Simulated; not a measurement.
Input, command and steps of a relaxation.

```yaml
crystal:
  lattice:
    - [0.0, 2.4232943992, 2.4232943992]
    - [2.4232943992, 0.0, 2.4232943992]
    - [2.4232943992, 2.4232943992, 0.0]
  atoms:
    - { symbol: Sc, position: [0.0, 0.0, 0.0] }
    - { symbol: B, position: [0.25, 0.25, 0.25] }
    - { symbol: B, position: [0.75, 0.75, 0.75] }
basis:
  ecutwfc: 420
kpoints:
  mp_grid: { grid: [6, 6, 6] }
hamiltonian:
  xc: pbe
scf:
  occupations: { method: gaussian, width: 0.1 }
  lower_state_search: "off"
output:
  forces: true
  stress: true
  eigenvalues: true
relax:
  adjacent_minimum: "off"
  f_tol: 0.04
  max_steps: 70
  cell: { stress_tol: 0.4 }
```

```bash
dft run input.yaml --threads 1 --pin off --max-ram 2560MiB --backend cpu --events-out ev --progress --plain --runs-dir out
```

These are results of DFT PBE, scalar-relativistic, plane waves, PAW, not measurements.

Of 8 frames 7 are shown, positions in Å and forces in eV/Å; the SCF threshold varies from step to step. Steps run on the plane waves of an earlier cell, with a Pulay correction in the pressure. The basis is chosen afresh for the last frame, the zero of the energies, and at times for earlier ones too; energy and pressure step there, also at an unchanged geometry. Here that happened at step 6 (-8 meV/atom, 0.5 GPa); the frames before carry an error of that size.

```xyz
3
Lattice="0.0000 2.4233 2.4233 2.4233 0.0000 2.4233 2.4233 2.4233 0.0000" Properties=species:S:1:pos:R:3:forces:R:3 pbc="T T T" step=1 free_energy_over_end_meV_per_atom=523.28 pressure_GPa=59.18
Sc    0.0000    0.0000    0.0000    0.0000    0.0000    0.0000
B     1.2116    1.2116    1.2116    0.0000    0.0000    0.0000
B     3.6349    3.6349    3.6349    0.0000    0.0000    0.0000
3
Lattice="0.0000 2.5414 2.5414 2.5414 0.0000 2.5414 2.5414 2.5414 0.0000" Properties=species:S:1:pos:R:3:forces:R:3 pbc="T T T" step=2 free_energy_over_end_meV_per_atom=153.46 pressure_GPa=25.58
Sc    0.0000    0.0000    0.0000    0.0000    0.0000    0.0000
B     1.2707    1.2707    1.2707    0.0000    0.0000    0.0000
B     3.8121    3.8121    3.8121    0.0000    0.0000    0.0000
3
Lattice="0.0000 2.6485 2.6485 2.6485 0.0000 2.6485 2.6485 2.6485 0.0000" Properties=species:S:1:pos:R:3:forces:R:3 pbc="T T T" step=3 free_energy_over_end_meV_per_atom=19.84 pressure_GPa=6.13
Sc    0.0000    0.0000    0.0000    0.0000    0.0000    0.0000
B     1.3242    1.3242    1.3242    0.0000    0.0000    0.0000
B     3.9727    3.9727    3.9727    0.0000    0.0000    0.0000
3
Lattice="0.0000 2.6861 2.6861 2.6861 0.0000 2.6861 2.6861 2.6861 0.0000" Properties=species:S:1:pos:R:3:forces:R:3 pbc="T T T" step=4 free_energy_over_end_meV_per_atom=8.40 pressure_GPa=1.14
Sc    0.0000    0.0000    0.0000    0.0000    0.0000    0.0000
B     1.3431    1.3431    1.3431    0.0000    0.0000    0.0000
B     4.0292    4.0292    4.0292    0.0000    0.0000    0.0000
3
Lattice="0.0000 2.6958 2.6958 2.6958 0.0000 2.6958 2.6958 2.6958 0.0000" Properties=species:S:1:pos:R:3:forces:R:3 pbc="T T T" step=5 free_energy_over_end_meV_per_atom=8.01 pressure_GPa=0.02
Sc    0.0000    0.0000    0.0000    0.0000    0.0000    0.0000
B     1.3479    1.3479    1.3479    0.0000    0.0000    0.0000
B     4.0436    4.0436    4.0436    0.0000    0.0000    0.0000
3
Lattice="0.0000 2.6958 2.6958 2.6958 0.0000 2.6958 2.6958 2.6958 0.0000" Properties=species:S:1:pos:R:3:forces:R:3 pbc="T T T" step=6 free_energy_over_end_meV_per_atom=0.12 pressure_GPa=0.54
Sc    0.0000    0.0000    0.0000    0.0000    0.0000    0.0000
B     1.3479    1.3479    1.3479    0.0000    0.0000    0.0000
B     4.0436    4.0436    4.0436    0.0000    0.0000    0.0000
3
Lattice="0.0000 2.7006 2.7006 2.7006 0.0000 2.7006 2.7006 2.7006 0.0000" Properties=species:S:1:pos:R:3:forces:R:3 pbc="T T T" step=8 free_energy_over_end_meV_per_atom=0.00 pressure_GPa=0.03
Sc    0.0000    0.0000    0.0000    0.0000    0.0000    0.0000
B     1.3503    1.3503    1.3503    0.0000    0.0000    0.0000
B     4.0509    4.0509    4.0509    0.0000    0.0000    0.0000
```

The start puts this composition into another compound's structure type, which needn't suit it. The cell swells from 9.5 to 13.1 Å³ an atom, so the end can be far from any stable crystal. At the end the space group is Fm-3m (tolerance 0.05 Å).

Time: 5.4 s on 1 thread of Arm Neoverse V1, with other jobs on the host, peak memory 0.29 GiB.

The k mesh is coarse.